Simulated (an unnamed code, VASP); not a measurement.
**NaS in VASP and in the unnamed code**

```
CELL_PARAMETERS angstrom
0.00000 2.76586 2.76586
2.76586 0.00000 2.76586
2.76586 2.76586 0.00000
ATOMIC_POSITIONS crystal
Na 0.00000 0.00000 0.00000
S 0.25000 0.25000 0.25000
```

The cell was built by a generator and needn't be a form met in nature.

Alike in both runs: task single point; functional PBE; k mesh 6 × 6 × 6; no spin polarisation.

|  | VASP | unnamed code |
| --- | --- | --- |
| version | VASP 6.6.1 | unnamed code |
| potentials or method | VASP PAW PBE potentials, release 64 (Na_pv, S) | PAW plane waves |
| plane-wave cutoff (eV) | 520 | 420 |
| occupations | fermi-dirac, width 0.1 eV | fermi-dirac |
| valence electrons in the cell | 13 | 15 |

|  | VASP | unnamed code | unnamed code less VASP |
| --- | --- | --- | --- |
| gap on the k mesh at the Fermi level (eV) | none | none | - |
| pressure (GPa) | 16.7 | 16.5 | -0.20 |

A gap of «none» marks a metal or a gap that the smearing closes. The two sets of potentials don't hold the same shells in valence.

Caveats: so large a pressure means that the cell lies far from this level's equilibrium, or that cutoff or potentials fall short (VASP).

How long it took:

- unnamed code: 1.6 s of wall time on 1 thread of an Intel Xeon at 2.6 GHz (Ice Lake), started by `dft run input.yaml --threads 1 --pin off --max-ram 2560MiB --backend cpu --events-out ev --progress --plain --runs-dir out`.

Each run was timed once on a host shared with other jobs, which can slow it. A run may also have computed things that aren't shown. The unnamed code was a development build.
